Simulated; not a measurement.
input.yaml

```yaml
crystal:
  lattice:
    - [2.7587733093, 0.0, 0.0]
    - [0.0, 2.7587733093, 0.0]
    - [0.0, 0.0, 2.7587733093]
  atoms:
    - { symbol: Fe, position: [0.0, 0.0, 0.0], spin: -1.997 }
    - { symbol: Fe, position: [0.5, 0.5, 0.5], spin: -1.997 }
hamiltonian:
  xc: pbesol
  pseudopotentials:
    kind: paw
    paw:
      Fe: "pseudopotentials/Fe.paw"
basis:
  ecutwfc: 420
  fft_grid_basis: typed
kpoints:
  mp_grid: { grid: [19, 19, 19], shift: [0, 0, 0] }
magnetization:
  spin_polarized: true
scf:
  occupations: { method: fermi_dirac, width: 0.05 }
output:
  stress: true
```

Terminal output

```
Warning: the record states the generating functional pbe (its physics header spells it `PBE`), which answers neither for hamiltonian.xc's functional nor for the pbesol family's — results may be inconsistent (PPs are generated against a specific XC)
Engine: dft, x86_64-unknown-linux-gnu
Pseudopotentials: kind: paw
Pseudopotential: Fe, paw, valence charge 16, recommended cutoff 420 eV (normal) 
Functional definition: PBEsol
  exchange = pbesol_x
  correlation = pbesol_c
Crystal: 2 atoms, lattice volume = 20.997 Å³
Basis set: ecut = 420 eV, 437 PW (Γ)
Bands: 22, of which v1, the nominal top of the filled ones, is band 16 counted from 1 (15 counted from 0)
Symmetry: 96 space group operations
Space group: Im-3m (ITA 229), of the structure as read, at distance tolerance 2.8e-5 Å
Magnetic group: BNS 229.140 (UNI 1642), of the structure as read, at distance tolerance 2.8e-5 Å
k-points: 220 of 6859
Non-local potential: Fe, projectors of the file, l = 0: 3, l = 1: 2, l = 2: 3, l = 3: 1
PAW form: soft (Blöchl's): semilocal exchange-correlation on the pseudo side does not see the compensation charge
PAW frozen core: Fe, regenerated for the run's functional, and the local potential with it (the file was generated under x = pbe(κ = 0.804, μ = 0.2195149727645171), c = pbe(β = 0.06672455060314922))
PAW one-centre angular grid: Fe, 590 points (default); XC on 64 Gauss nodes
Initial density: superposition of atomic densities (chi_scale 0.1, normalization cell)
Starting moments: Σ|m| = 3.994 μB on 2 of 2 sites
Initial wavefunctions: pseudopotential atomic-orbital guess
Functional: x = pbesol(κ = 0.804, μ = 0.12345679012345678), c = pbesol(β = 0.046)
SCF iter   1: F=—  HF=-8897.944283 eV  |F-HF|=—  |Δ(HF+E_count)|=         —  Δρ=1.08e-1 (↑1.08e-1 ↓6.59e-2)  dr2=3.78e0  dr2_m=2.07e-1  M=-3.816 μB ∫|m|=3.842 μB  β_m=0.30  ethr=3.10e-3  ⟨swp⟩=4.9  Hψ=36310  notcnv=0
Mixer restart at iter 1: flushing history
SCF iter   2: F=—  HF=-8896.614490 eV  |F-HF|=—  |Δ(HF+E_count)|=    1.33e0  Δρ=6.61e-2 (↑6.61e-2 ↓1.50e-2)  dr2=5.34e-1  dr2_m=2.74e-1  M=-4.025 μB ∫|m|=4.078 μB  β_m=0.41  ethr=3.10e-3  ⟨swp⟩=3.1  Hψ=19815  notcnv=0  defer=361
SCF iter   3: F=—  HF=-8897.111583 eV  |F-HF|=—  |Δ(HF+E_count)|=   4.97e-1  Δρ=2.89e-2 (↑2.48e-2 ↓2.89e-2)  dr2=6.07e-3  dr2_m=1.34e-1  M=-4.103 μB ∫|m|=4.205 μB  β_m=0.66  ethr=1.67e-3  ⟨swp⟩=2.0  Hψ=13491  notcnv=0  defer=361
SCF iter   4: F=—  HF=-8897.636941 eV  |F-HF|=—  |Δ(HF+E_count)|=   5.25e-1  Δρ=1.91e-2 (↑2.59e-3 ↓1.91e-2)  dr2=4.60e-2  dr2_m=1.95e-2  M=-4.119 μB ∫|m|=4.261 μB  β_m=0.83  ethr=1.90e-5  ⟨swp⟩=2.9  Hψ=22557  notcnv=0  defer=361
SCF iter   5: F=—  HF=-8897.690372 eV  |F-HF|=—  |Δ(HF+E_count)|=   5.34e-2  Δρ=5.39e-3 (↑2.36e-3 ↓5.39e-3)  dr2=7.64e-3  dr2_m=5.43e-4  M=-4.074 μB ∫|m|=4.231 μB  β_m=0.75  ethr=1.90e-5  ⟨swp⟩=2.8  Hψ=22297  notcnv=0  defer=399
SCF iter   6: F=—  HF=-8897.688839 eV  |F-HF|=—  |Δ(HF+E_count)|=   1.53e-3  Δρ=7.92e-4 (↑6.43e-4 ↓7.92e-4)  dr2=2.48e-4  dr2_m=2.71e-6  M=-4.084 μB ∫|m|=4.243 μB  β_m=0.88  ethr=1.90e-5  ⟨swp⟩=2.2  Hψ=15573  notcnv=0  defer=398
SCF iter   7: F=—  HF=-8897.688780 eV  |F-HF|=—  |Δ(HF+E_count)|=   5.85e-5  Δρ=6.57e-5 (↑5.15e-5 ↓6.57e-5)  dr2=2.12e-6  dr2_m=1.35e-8  M=-4.086 μB ∫|m|=4.246 μB  β_m=0.92  ethr=7.74e-7  ⟨swp⟩=2.1  Hψ=15020  notcnv=0  defer=398
SCF iter   8: F=—  HF=-8897.688780 eV  |F-HF|=—  |Δ(HF+E_count)|=   2.67e-7  Δρ=8.12e-6 (↑5.37e-6 ↓8.12e-6)  dr2=2.40e-8  dr2_m=6.91e-10  M=-4.086 μB ∫|m|=4.246 μB  β_m=0.96  ethr=6.62e-9  ⟨swp⟩=1.7  Hψ=13180  notcnv=0  defer=398
SCF iter   9: F=-8897.688780 eV  HF=-8897.688780 eV  |F-HF|=3.27e-11  |Δ(HF+E_count)|=   5.13e-9  Δρ=7.82e-7 (↑3.17e-7 ↓7.82e-7)  dr2=6.49e-11  dr2_m=3.75e-11  M=-4.086 μB ∫|m|=4.246 μB  ethr=7.50e-11  ⟨swp⟩=2.4  Hψ=30045  notcnv=0
SCF 1 converged in 9 iterations: F = -8897.688780 eV  dr2 = 6.49e-11
SCF converged after 9 iterations
Magnetization: -4.0865 μB (13.9568 up, 18.0432 down)
Absolute magnetization: 4.2460 μB (∫|ρ↑−ρ↓|, with the PAW one-centre terms)
Spin contamination: 0.0522 ħ² per cell (⟨S²⟩ above its minimum at these occupations)
Per-site moments (μB) at R_I (Å): [(-2.0657611313637703, 0.9855317047687092), (-2.0657611313637694, 0.9855317047687092)]
Free energy (F): -8897.688780 eV
Harris-Foulkes:  -8897.688780 eV  (|F-HF|=3.27e-11)
Internal energy: -8897.673727 eV  (E = F + TS)
E sigma→0 (E₀):  -8897.681254 eV
Entropy (-TS):   -0.015053 eV (-7.527 meV/atom)
Fermi energy:    20.314034 eV
--- Per-component energies (eV) ---
  E_band       = -371.082977
  E_kinetic    = 706.658523
  E_local      = -3931.885019  (includes V_loc(G=0)·N_el)
  E_nonlocal   = 437.221825
  E_hartree    = 1657.795564
  E_xc         = -236.260289
  E_vxc        = -305.560524  (∫ρ·V_xc dr)
  E_paw        = -2668.773117  (= ΣΔE_a)
  E_vpaw       = -593.111638  (= ΣTr[D̂ρ^β])
  E_aug_tail   = 0.002065  (compensation charges beyond the density's cutoff)
  E_ewald      = -4862.791682
  E_core_change = 0.358403  (= ΣΔE_core)
  E_smearing   = -0.015053  (= −TS)
  E_closure    = -0.000000  (closes the sum)
  Σ components = -8897.688780   (vs F -8897.688780, Δ=0.00e0)
--- Stress (GPa, compression-positive) ---
        7.334417      -0.000000      -0.000000
        0.000000       7.334417       0.000000
        0.000000       0.000000       7.334417
  P = ⅓ Tr σ = 7.3344 GPa (73.344 kbar)
```

Timing: the PBEsol equation of state behind this (2 atoms in its input) took 16 s of wall time on one thread (processor not recorded). The program was a development build.
